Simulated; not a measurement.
Two states of FeSb

```
Fe Sb
1.0
     5.68784    2.84392    2.84392
     2.84392    5.68784    2.84392
     2.84392    2.84392    5.68784
Fe Sb
2 2
Direct
  0.00000 0.00000 0.00000
  0.50000 0.50000 0.50000
  0.25000 0.25000 0.25000
  0.75000 0.75000 0.75000
```

The numbers come from plane-wave PAW DFT: PBE, with U_eff = 4.75 eV on Fe d (all-electron-ortho-atomic projectors), 420 eV, 5×5×5 Γ-centred k points, fermi-dirac occupations (width 0.0226 eV). Nothing was relaxed.

State A: Fe1 up, Fe2 down (collinear spin). State B: Fe1 up, Fe2 up (collinear spin).

Task: Which state is lower, and how do they differ?

Result: They are level within 1 meV an atom.

```tsv
state	free energy (meV/atom)	largest moment in a small sphere (μB)	net moment (μB/cell)	gap on mesh (eV)	pressure (GPa)	largest force (eV/Å)
A	0.5	3.17	0.00	metal	-0.2	0.00
B	0.0	3.33	6.37	metal	-0.6	0.26
```

Origin: a known structure type with other elements, at an estimated volume, so it need not be a known compound. Caveats: the state breaks the symmetry of the cell; the k mesh is coarse if the cell is a metal.

Run times: of two timed runs behind this (inputs of 4 atoms), the shorter took 51 s of wall time and the longer 2.2 min, on one thread (processor not recorded). The program was a development build.
